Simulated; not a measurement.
Computed with an electronic-structure code, DFT PBE, scalar-relativistic, plane waves, PAW. All cells share a 420 eV cutoff and Γ-centred k meshes spaced about 0.3 Å⁻¹ or finer (0.25 for metals, 2π included). No spin polarisation.

Temperature and zero-point effects are left out.

Two forms of ZrNbTe₃ were relaxed alike.

A. Space group P3m1 (No. 156), trigonal, a = 3.756 Å, c = 11.082 Å. Zr is surrounded by 6 Te at 2.86–3.02 Å; around Nb lie 6 Te at 2.82–2.84 Å; around Te on its first site lie 3 Nb at 2.84 Å and 3 Zr at 3.02 Å; Te on its second site has 3 Zr at 2.86 Å; around Te on its third site lie 3 Nb at 2.82 Å.

B. Space group P2_1/m (No. 11), monoclinic, a = 6.732 Å, b = 3.849 Å, c = 10.633 Å, β = 104.6°. Zr has 6 Te at 2.86–2.98 Å and 1 Nb at 3.54 Å; Nb is surrounded by 6 Te at 2.77–2.95 Å, 2 Nb at 3.15 Å and 1 Zr at 3.54 Å; Te on its first site is surrounded by 3 Nb at 2.77–2.87 Å and 2 Zr at 2.98 Å; Te on its second site is surrounded by 3 Zr at 2.86–2.87 Å; Te on its third site has 3 Nb at 2.87–2.95 Å and 1 Zr at 2.90 Å.

Question: Which would you expect to be lower, and how large is the difference?

Answer: B is lower, by 130 meV/atom. A has space group P3m1 (No. 156), 27.1 Å³/atom and no gap on its mesh; B has space group P2_1/m (No. 11), 26.7 Å³/atom and no gap. Both come from trial cells of a structure search, whose lowest cell (P2_1/m, 26.3 Å³/atom) lies 27 meV/atom below the lower of the two.

No dispersion correction is applied, so the spacing and binding between layers, chains or molecules are poorly described (P3m1), and this can change margins and order among such cells. These runs have no spin–orbit coupling, which can matter for Te. Trial moments fell under 0.15 μB along the way in P3m1 and P2_1/m; another start might hold them. With atoms moved at random, B came back. A had no clear such test and can be a saddle point. Some structure types and database cells were kept out of the candidates from the start, so a known form may be missing.

Wall-clock times with 5 to 10 atoms in the input, where recorded: PBE single point (2 runs), 16 to 53 s each; PBE cell relaxation (3 runs), 97 s to 4 min each. They ran on one thread of Intel Xeon 6975P-C (Granite Rapids). Launch command: `dft run input.yaml --threads 1 --pin off --max-ram 2560MiB --backend cpu --events-out ev --progress --plain --runs-dir out`. The times give a sense of scale, and aren't a controlled comparison. The hosts were shared, so the times are rough. The program was a development build.
